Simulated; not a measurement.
# What strain does to MgSe (zincblende)

MgSe (zincblende), relaxed with r2SCAN. The symmetry is F-43m (No. 216, cubic); conventional cell a = 5.947 Å, 26.29 Å³ an atom. Mg is surrounded by 4 Se at 2.58 Å; Se is surrounded by 4 Mg at 2.58 Å.

The axes x, y and z are those of this cell:
```xyz
2
Lattice="0.0000 2.9735 2.9735 2.9735 0.0000 2.9735 2.9735 2.9735 0.0000" Properties=species:S:1:pos:R:3 pbc="T T T"
Mg    0.0000    0.0000    0.0000
Se    1.4868    1.4868    1.4868
```

Unstrained: PBE gives a direct gap of 2.647 eV at Γ. With r2SCAN the gap is 3.334 eV and direct, at Γ. HSE06 gives a direct gap of 3.620 eV at Γ. Meshes: PBE 8×8×8, r2SCAN 8×8×8, HSE06 6×6×6. Strains are changes of length per length, and xy shears are angles. After each strain the atoms were relaxed again with r2SCAN within the symmetry that the strain leaves, so tilts or polar shifts that break it weren't tested; points keep the names that they have in the unstrained zone. Spin-unpolarised throughout. Whether this structure exists isn't addressed.

Changes of the least gap in eV (an overlap counts as a negative gap):
```json
{"strain": "isotropic +0.5 % on every length", "volume change (%)": "+1.5", "space group": "F-43m", "PBE": "-0.065", "r2SCAN": "-0.070", "HSE06": "-0.070", "G0W0@PBE (mesh)": "-0.08", "energy rise, r2SCAN (meV/atom)": "0.9"}
{"strain": "xy shear, engineering strain (angle) -1.0 %", "volume change (%)": "0.0", "space group": "Imm2", "PBE": "-0.031", "r2SCAN": "-0.032", "HSE06": "-0.032", "G0W0@PBE (mesh)": "-0.03", "energy rise, r2SCAN (meV/atom)": "0.2"}
{"strain": "epitaxial +2.5 % in the xy plane, free normal strain -3.61 %", "volume change (%)": "+1.3", "space group": "I-4m2", "PBE": "-0.170", "r2SCAN": "-0.177", "HSE06": "-0.179", "G0W0@PBE (mesh)": "-0.19", "energy rise, r2SCAN (meV/atom)": "4.4"}
{"strain": "isotropic +3.0 % on every length", "volume change (%)": "+9.3", "space group": "F-43m", "PBE": "-0.369", "r2SCAN": "-0.399", "HSE06": "-0.405", "G0W0@PBE (mesh)": "-0.44", "energy rise, r2SCAN (meV/atom)": "30.2"}
{"strain": "epitaxial +1.5 % in the xy plane, free normal strain -2.12 %", "volume change (%)": "+0.8", "space group": "I-4m2", "PBE": "-0.104", "r2SCAN": "-0.108", "HSE06": "-0.109", "G0W0@PBE (mesh)": "-0.11", "energy rise, r2SCAN (meV/atom)": "1.7"}
```
Unstrained, G0W0@PBE with 219 empty bands, a screening cutoff of 150 eV and a 4×4×4 mesh gives 4.10 eV on its mesh; the band count follows the volume. G0W0 here is at a finite number of bands, screening cutoff and k mesh, not at the basis limit.

Isotropic +0.5 % on every length. HSE06: the gap goes from 3.620 to 3.550 eV (-0.070 eV). Stress change with r2SCAN, compression positive: xx -0.72, yy -0.72, zz -0.72 GPa. For HSE06, dE_g/d ln V = -4.7 eV over this step.

Xy shear, engineering strain (angle) -1.0 %. HSE06: the gap goes from 3.620 to 3.588 eV (-0.032 eV); with r2SCAN the top three valence levels at Γ, degenerate before, become 1+1+1 from the top over 61 meV. Stress change with r2SCAN, compression positive: xx 0.00, yy 0.00, zz 0.00, xy +0.26 GPa.

Epitaxial +2.5 % in the xy plane, free normal strain -3.61 %. HSE06: the gap goes from 3.620 to 3.441 eV (-0.179 eV); with r2SCAN the top three valence levels at Γ, degenerate before, become 1+2 from the top over 152 meV. Stress change with r2SCAN, compression positive: xx -1.04, yy -1.04, zz +0.01 GPa.

Isotropic +3.0 % on every length. HSE06: the gap goes from 3.620 to 3.215 eV (-0.405 eV). Stress change with r2SCAN, compression positive: xx -3.68, yy -3.68, zz -3.68 GPa. For HSE06, dE_g/d ln V = -4.6 eV over this step.

Epitaxial +1.5 % in the xy plane, free normal strain -2.12 %. HSE06: the gap goes from 3.620 to 3.511 eV (-0.109 eV); with r2SCAN the top three valence levels at Γ, degenerate before, become 1+2 from the top over 95 meV. Stress change with r2SCAN, compression positive: xx -0.66, yy -0.66, zz 0.00 GPa.

The runs are scalar-relativistic, without spin-orbit coupling.

The meshes of the hybrids are coarse, so their gaps aren't converged to the digits shown.

The splittings at Γ are without spin-orbit coupling, which regroups them where it is of like size or larger.

Cost: 24 timed runs behind this (inputs of 2 atoms) took 1.2 to 90 s of wall time each (median 17 s), on 4 threads of Arm Neoverse V1. Of these: PBE single point (6 runs), 1.2 to 2.8 s each; r2SCAN single point (6 runs), 2.6 to 6.7 s each; HSE06 single point (6 runs), 30 to 55 s each. Launch command: `dft run input.yaml --threads 4 --pin off --max-ram 4608MiB --backend cpu --events-out ev --progress --plain --runs-dir out`. Each time covers all that its run computed. The hosts were shared with other jobs. The program was a development build.
